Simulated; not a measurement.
## Ti$_{2}$Ni: settings compared

The input file (plane waves):

```yaml
crystal:
  lattice:
    - [0.0, 2.859307, 2.859307]
    - [2.859307, 0.0, 2.859307]
    - [2.859307, 2.859307, 0.0]
  atoms:
    - { symbol: Ni, position: [0.0, 0.0, 0.0] }
    - { symbol: Ti, position: [0.25, 0.25, 0.25] }
    - { symbol: Ti, position: [0.75, 0.75, 0.75] }
  symmetry: { tolerance: 0.0003 }
kpoints:
  mp_grid: { grid: [5, 5, 5], shift: [0, 0, 0] }
magnetization:
  spin_polarized: false
scf:
  occupations: { method: fermi_dirac, width: 0.0302 }
hamiltonian:
  pseudopotentials: { kind: paw }
  xc: pbe
basis:
  ecutwfc: 420
output:
  forces: true
  stress: true
  eigenvalues: true
  write_density: true
  write_potential: true
  elf: true
  volumetric_format: npy
```

The command:

```bash
dft run input.yaml --threads 1 --pin off --max-ram 2560MiB --backend cpu --events-out ev --progress --plain --runs-dir out
```

Origin of the cell: a known structure type with other elements, at an estimated volume, so it need not be a known compound.

Output of this run (shortened):

```
SCF iter   1: F=—  HF=-10838.864136 eV  Δρ=1.91e-2  dr2=1.30e-1
SCF iter   2: F=—  HF=-10838.855584 eV  Δρ=3.17e-3  dr2=4.77e-3
SCF iter   3: F=—  HF=-10838.855056 eV  Δρ=1.62e-3  dr2=9.18e-4
SCF iter   4: F=—  HF=-10838.855016 eV  Δρ=1.52e-4  dr2=3.29e-6
SCF iter   5: F=—  HF=-10838.855024 eV  Δρ=3.73e-5  dr2=6.04e-7
SCF iter   6: F=-10838.855024 eV  HF=-10838.855024 eV  Δρ=2.64e-6  dr2=2.26e-9
SCF 1 converged in 6 iterations: F = -10838.855024 eV  dr2 = 2.26e-9
SCF converged after 6 iterations
Free energy (F): -10838.855024 eV
Harris-Foulkes:  -10838.855024 eV  (|F-HF|=2.05e-9)
Internal energy: -10838.843282 eV  (E = F + TS)
E sigma→0 (E₀):  -10838.849153 eV
Entropy (-TS):   -0.011742 eV (-3.914 meV/atom)
Fermi energy:    14.137167 eV
--- Per-component energies (eV) ---
  E_band       = -671.714944
  E_kinetic    = 831.933343
  E_local      = -6092.570444  (includes V_loc(G=0)·N_el)
  E_nonlocal   = 644.418680
  E_hartree    = 2579.391711
  E_xc         = -281.928495
  E_vxc        = -356.173548  (∫ρ·V_xc dr)
  E_paw        = -3719.902271  (= ΣΔE_a)
  E_vpaw       = -858.104607  (= ΣTr[D̂ρ^β])
  E_aug_tail   = 0.000709  (compensation charges beyond the density's cutoff)
  E_ewald      = -4800.186514
  E_smearing   = -0.011742  (= −TS)
  Σ components = -10838.855024   (vs F -10838.855024, Δ=0.00e0)
--- Forces (eV/Å), atoms counted from 1 ---
  atom   1  Ni     0.000000    -0.000000     0.000000
  atom   2  Ti    -0.000000    -0.000000    -0.000000
  atom   3  Ti    -0.000000     0.000000    -0.000000
  max |Σ_I F_I| component: 2.78e-17 eV/Å
--- Stress (GPa, compression-positive) ---
        9.414792       0.000000       0.000000
        0.000000       9.414792       0.000000
       -0.000000       0.000000       9.414792
  P = ⅓ Tr σ = 9.4148 GPa (94.148 kbar)
```

The same input was run again with these changes:

1. `scf.initial_density.chi_scale` default → 0.1; `scf.occupations.method` fermi_dirac → methfessel_paxton; `scf.occupations.width` 0.0302 → 0.001
2. `scf.occupations.width` 0.0302 → default; `scf.occupations.method` fermi_dirac → tetrahedron
3. `hamiltonian.dispersion` default → d4
4. `basis.ecutwfc` 420 → "80 eV"; `scf.max_iter` default → 80

```csv
run,end,SCF iterations,P (GPa),max force component (eV/Å),moment (μB),ΔE(σ→0) (meV/atom)
base,converged,6,9.41,0.000,–,0
1,converged,8,9.34,0.000,–,-0.66
2,converged,9,9.36,0.000,–,-0.78
3,converged,6,6.80,0.000,–,–
4,converged,11,-454.55,0.000,–,410055.63
```

Energies are compared only where functional, datasets, charge and starting cell are the same.

Not properties of the system: run 4 (a cutoff far too low).

Caveats of the base run: no spin polarisation, so a magnetic state may lie lower; the k mesh is coarse if the cell is a metal.

Run 2: forces and stress under tetrahedra may miss the slope of the energy.
Run 4: the cutoff lies below the datasets' advice.

Time of the base run: 1.9 s on 1 thread of Intel(R) Xeon(R) Platinum 8259CL CPU @ 2.50GHz (Skylake/Cascade Lake), on a shared host, peak memory 0.38 GiB, from the program's own first density.
